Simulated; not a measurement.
## Is this CaCrO3 structure stable?

The structure comes from a generated guess, relaxed at this level; another structure or a mixture of phases may lie lower.

The calculation used DFT PBE, scalar-relativistic, plane waves, PAW. The final run on the 5-atom cell used 420 eV, a Γ-centred 10×10×10 mesh, 0.10 eV smearing and collinear spin.

```cif
data_structure
_symmetry_space_group_name_H-M 'Pm-3m'
_symmetry_Int_Tables_number 221
_cell_length_a 3.7803
_cell_length_b 3.7803
_cell_length_c 3.7803
_cell_angle_alpha 90.000
_cell_angle_beta 90.000
_cell_angle_gamma 90.000
_cell_volume 54.02
loop_
_atom_site_label
_atom_site_type_symbol
_atom_site_symmetry_multiplicity
_atom_site_Wyckoff_symbol
_atom_site_fract_x
_atom_site_fract_y
_atom_site_fract_z
_atom_site_occupancy
Ca1 Ca 1 b 0.50000 0.50000 0.50000 1
Cr1 Cr 1 a 0.00000 0.00000 0.00000 1
O1 O 3 d 0.50000 0.00000 0.00000 1
```

The zero of energy is the elements' standard structures at the same level (O₂ as a molecule); no fitted shifts are applied.

Question: These tests were run: energy against the elements; phonons at Γ. What do they show?

Answer:

```
                       test                       result
energy against the elements                −2.34 eV/atom
               phonons at Γ  lowest optical mode 36 cm⁻¹
```

It fails none of these tests. Whether a mixture of other phases lies lower isn't tested here. Phonons away from Γ weren't computed.

No Hubbard U is applied to the open shell of Cr. The magnetic state reached may not be the lowest. The run for the phonons used a 10×10×10 k mesh and Gaussian smearing of 0.20 eV. The cell carries site moments Cr 1.5 μB.

Wall time of the runs, where recorded: PBE single point (5 atoms), 4 s; PBE cell relaxation (2 runs, 5 atoms), 25 to 63 s each; PBE phonon run, 6.3 min. They ran on one thread of AMD EPYC 7R43 (Zen 3). Launch command: `dft run input.yaml --threads 1 --pin off --max-ram 2048MiB --backend cpu --events-out ev --progress --plain --runs-dir out`. Each time covers all that its run computed. The hosts were shared, so the times are rough. The program was a development build.
